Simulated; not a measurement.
Method: DFT PBE, scalar-relativistic, plane waves, PAW. Cutoff 420 eV, Γ-centred meshes of about 0.25 Å⁻¹ or finer for metals and 0.3 Å⁻¹ for insulators (2π included), Gaussian smearing. Collinear spin where magnetic atoms keep a moment.

Relaxed structures of TiBeF4, with energies over the first row. Coordination counts F atoms around Be and Ti (those within 1.25 times the shortest such distance or 1.15 times the sum of covalent radii).

```csv
#,form,sites,V (Å³/atom),coordination,ΔE (meV/atom),moments
1,Cmmm,"Ti 2a; Be 2c; F 4j, 4g",9.9,"Ti 6, Be 6",0,no moments
2,P-3m1,"Ti 1b; Be 1a; F 2d, 2d",12.0,"Ti 6, Be 6",32,no moments
3,P2/m,"Ti 1a; Be 1f; F 2m, 2n",12.6,"Ti 6, Be 6",78,ferromagnetic moments up to 1.0 μB
```

A further structure, relaxed alike (ferromagnetic moments up to 1.2 μB):

```yaml
crystal:
  lattice:
    - [-3.63469, 3.63469, 2.68971]
    - [3.63469, -3.63469, 2.68971]
    - [3.63469, 3.63469, -2.68971]
  atoms:
    - { symbol: Ti, position: [0.50000, 0.50000, 0.00000] }
    - { symbol: Be, position: [0.00000, 0.00000, 0.00000] }
    - { symbol: F, position: [0.80764, 0.64478, 0.83714] }
    - { symbol: F, position: [0.80764, 0.97050, 0.16286] }
    - { symbol: F, position: [0.35522, 0.19236, 0.16286] }
    - { symbol: F, position: [0.02950, 0.19236, 0.83714] }
```

Question: Place it among the others.

Answer: It falls between rows 2 and 3, 73 meV/atom above row 1, with space group I-4m2 (No. 119) and 23.7 Å³/atom. Counting F atoms around Be and Ti, this cell has Ti 4, Be 4 and row 1 has Ti 6, Be 6. Around Ti lie 4 F at 2.03 Å and 2 Be at 2.69 Å; around Be lie 4 F at 1.57 Å and 2 Ti at 2.69 Å; F is surrounded by 1 Be at 1.57 Å and 1 Ti at 2.03 Å.

The k mesh leaves some 4 meV/atom of noise in the energy of each metallic cell. Weakly bound directions are ill-defined at this level, which has no dispersion term (P-3m1, I-4m2, P2/m), and this can change margins and order among such cells. In such compounds of Ti a zero gap at this level may well be an artefact, since no Hubbard U is applied. The magnetic state reached may not be the lowest. Trial moments fell under 0.15 μB along the way in P-3m1; another start might hold them. Row 1 has imaginary phonons (to 575i cm⁻¹), so it is a saddle point at this level. A kick in its own cell came back all the same. Other cells relaxed within their symmetry can be saddle points. Some types were kept out of the candidates beforehand, so the set may lack a known form.

Wall-clock times, where recorded: PBE cell relaxation (5 runs, 6 atoms), 15 s to 24 min each on one thread; PBE phonon run, 29 min on 3 threads. They ran on Intel Xeon at 2.7 GHz. Launch command of the longest: `dft run input.yaml --threads 3 --pin off --max-ram 7680MiB --backend cpu --events-out ev --progress --plain --runs-dir out`. Each time covers all that its run computed. The hosts were shared, so the times are rough. The program was a development build.
